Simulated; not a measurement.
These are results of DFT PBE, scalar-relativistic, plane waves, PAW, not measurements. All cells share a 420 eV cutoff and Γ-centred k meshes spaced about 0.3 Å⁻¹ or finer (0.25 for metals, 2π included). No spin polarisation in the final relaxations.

These are static total energies at zero pressure. All come from trial cells, and lower structures may exist.

Problem. Order these relaxed structures of RuW2 by energy, lowest first, with the energy over the lowest of them.
A.

```cif
data_structure
_symmetry_space_group_name_H-M 'Immm'
_symmetry_Int_Tables_number 71
_cell_length_a 2.8049
_cell_length_b 3.7985
_cell_length_c 8.7377
_cell_angle_alpha 90.000
_cell_angle_beta 90.000
_cell_angle_gamma 90.000
_cell_volume 93.09
loop_
_atom_site_label
_atom_site_type_symbol
_atom_site_symmetry_multiplicity
_atom_site_Wyckoff_symbol
_atom_site_fract_x
_atom_site_fract_y
_atom_site_fract_z
_atom_site_occupancy
Ru1 Ru 2 a 0.00000 0.00000 0.00000 1
W1 W 4 i 0.50000 0.50000 0.83746 1
```

B.

```cif
data_structure
_symmetry_space_group_name_H-M 'P4/nmm:1'
_symmetry_Int_Tables_number 129
_cell_length_a 3.1877
_cell_length_b 3.1877
_cell_length_c 9.2450
_cell_angle_alpha 90.000
_cell_angle_beta 90.000
_cell_angle_gamma 90.000
_cell_volume 93.94
loop_
_atom_site_label
_atom_site_type_symbol
_atom_site_symmetry_multiplicity
_atom_site_Wyckoff_symbol
_atom_site_fract_x
_atom_site_fract_y
_atom_site_fract_z
_atom_site_occupancy
Ru1 Ru 2 c 0.00000 0.50000 0.89982 1
W1 W 2 c 0.00000 0.50000 0.58274 1
W2 W 2 c 0.50000 0.00000 0.76437 1
```

C.

```cif
data_structure
_symmetry_space_group_name_H-M 'P-3m1'
_symmetry_Int_Tables_number 164
_cell_length_a 4.4198
_cell_length_b 4.4198
_cell_length_c 2.7535
_cell_angle_alpha 90.000
_cell_angle_beta 90.000
_cell_angle_gamma 120.000
_cell_volume 46.58
loop_
_atom_site_label
_atom_site_type_symbol
_atom_site_symmetry_multiplicity
_atom_site_Wyckoff_symbol
_atom_site_fract_x
_atom_site_fract_y
_atom_site_fract_z
_atom_site_occupancy
Ru1 Ru 1 a 0.00000 0.00000 0.00000 1
W1 W 2 d 0.66667 0.33333 0.64652 1
```

D.

```cif
data_structure
_symmetry_space_group_name_H-M 'I4/mmm'
_symmetry_Int_Tables_number 139
_cell_length_a 3.1670
_cell_length_b 3.1670
_cell_length_c 9.3336
_cell_angle_alpha 90.000
_cell_angle_beta 90.000
_cell_angle_gamma 90.000
_cell_volume 93.62
loop_
_atom_site_label
_atom_site_type_symbol
_atom_site_symmetry_multiplicity
_atom_site_Wyckoff_symbol
_atom_site_fract_x
_atom_site_fract_y
_atom_site_fract_z
_atom_site_occupancy
Ru1 Ru 2 a 0.00000 0.00000 0.00000 1
W1 W 4 e 0.00000 0.00000 0.32881 1
```

Solution. B (0 meV/atom), A (92 meV/atom), C (121 meV/atom), D (137 meV/atom). Forms: B P4/nmm; A Ru and W ordered on fcc sites, Immm; C Ru and W ordered on bcc sites, P-3m1; D MoSi2 (C11b) type, I4/mmm. Counting all near atoms (those within 1.25 times the shortest distance at each site; a plus sign parts nearer from farther groups; a slash parts the counts of unlike sites): B has Ru 4+10, W 14/8+6; A has Ru 12, W 12; C has Ru 8+6, W 8+6; D has Ru 8+6, W 8+6. Even the lowest lies +0.12 eV/atom against the elements.

Spin–orbit coupling, which can matter for W, is left out. The P4/nmm cell has imaginary phonons, to 45i cm⁻¹ on its k mesh, which in a cell without a gap can be an artefact. Without a clear test, and held by symmetry: Immm, P-3m1 and I4/mmm. Some types were kept out of the candidates beforehand, so the set may lack a known form.

Timing: 8 of the runs behind this (PBE cell relaxation; inputs of 3 to 6 atoms) took 23 s to 8.2 min of wall time each (median 2.4 min), on one thread of Intel Xeon at 2.5 GHz (Skylake/Cascade Lake). Launch command: `dft run input.yaml --threads 1 --pin off --max-ram 2560MiB --backend cpu --events-out ev --progress --plain --runs-dir out`. The hosts were shared, and the program was a development build.
